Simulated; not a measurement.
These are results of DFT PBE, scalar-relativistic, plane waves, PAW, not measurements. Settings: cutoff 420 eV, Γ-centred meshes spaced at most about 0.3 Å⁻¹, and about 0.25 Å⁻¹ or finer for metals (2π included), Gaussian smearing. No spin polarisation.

These are static total energies at zero pressure.

Question: Order these relaxed structures of Sn2TeO3 by energy, lowest first, with the energy over the lowest of them.
A.

```xyz
6
Lattice="5.8882 0.0000 0.0000 -2.9441 5.0994 0.0000 0.0000 0.0000 3.1047" Properties=species:S:1:pos:R:3 pbc="T T T"
Sn    0.0000    3.3996    0.0000
Sn    2.9441    1.6998    0.0000
Te    0.0000    0.0000    0.0000
O     2.9441    0.0000    1.5523
O     1.4721    2.5497    1.5523
O    -1.4721    2.5497    1.5523
```

B.

```xyz
6
Lattice="6.3981 0.0000 0.0000 0.0000 6.3981 0.0000 0.0000 0.0000 4.0675" Properties=species:S:1:pos:R:3 pbc="T T T"
Sn    3.1991    0.0000    2.0337
Sn    0.0000    3.1991    2.0337
Te    3.1991    3.1991    2.0337
O     3.1991    0.0000    0.0000
O     0.0000    3.1991    0.0000
O     3.1991    3.1991    0.0000
```

Answer: A (0 meV/atom), B (230 meV/atom). Forms: A P6/mmm; B P4/mmm. Counting O or Te atoms around Sn (for each partner element, those within 1.25 times its shortest distance or 1.15 times the sum of covalent radii, where it is the nearest in units of that sum or under 1.3; a plus sign parts groups by distance over the sum of covalent radii): A has Sn 9; B has Sn 2+2. Both come from invented guesses. The lowest form computed isn't among them: it has space group P-4m2 (No. 115), 18.2 Å³/atom and lies 103 meV/atom below the best shown.

These runs have no spin–orbit coupling, which can matter for Te. Cells relaxed within their symmetry can be saddle points. Some types were kept out of the candidates beforehand, so the set may lack a known form.
